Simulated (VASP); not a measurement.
Wanted: the native input for a VASP 6.6.1 run.

| Property | Result |
| --- | --- |
| Task | single point |
| Functional | PBE |
| Potentials or basis | VASP PAW PBE potentials, release 64 (B, P) |
| Cutoff | 520 eV |
| k mesh | 12 × 12 × 1 |
| Occupations | gaussian, width 0.02 eV |
| Spin | no spin polarisation |
| Dipole correction | yes |
| Further INCAR settings | ALGO = Fast; EDIFF = 1e-06; NBANDS = 11 |

The structure of BP lies in POSCAR:

```
BP
1.0
    3.2150725134     -0.0000002324      0.0000000000
   -1.6075360555      2.7843345878      0.0000000000
    0.0000000000      0.0000000000     23.8000000000
B P
1 1
Direct
    0.0000000000      0.0000000000      0.2941176471
    0.6666666667      0.3333333333      0.2941176471
```

The cell was built by a generator and needn't be a form met in nature.

The cell isn't the ideal one: species swapped into a sheet of the CuP type.

These files were run (other wordings do the same):

INCAR

```
SYSTEM = BP
PREC = Accurate
ENCUT = 520
EDIFF = 1E-6
ISMEAR = 0
SIGMA = 0.02
LREAL = .FALSE.
LASPH = .TRUE.
NELM = 100
ALGO = Fast
ISIF = 2
LWAVE = .FALSE.
LCHARG = .FALSE.
LDIPOL = .TRUE.
IDIPOL = 3
DIPOL = 0.5 0.5 0.294
GGA = PE
NBANDS = 11
```

KPOINTS

```
Automatic mesh
0
G
  12 12 1
  0 0 0
```

Potentials or basis: VASP PAW PBE potentials, release 64 (B, P).

Command:

```console
$ cat potpaw_PBE.64/B/POTCAR potpaw_PBE.64/P/POTCAR > POTCAR
$ mpirun -np 1 vasp_std > vasp.out
```

Results of the run:

The band gap on the k mesh is 0.91 eV, direct.

It took 66 s on 1 thread of Intel(R) Xeon(R) Platinum 8488C (Sapphire Rapids), on a shared host, peak memory 0.3 GiB.
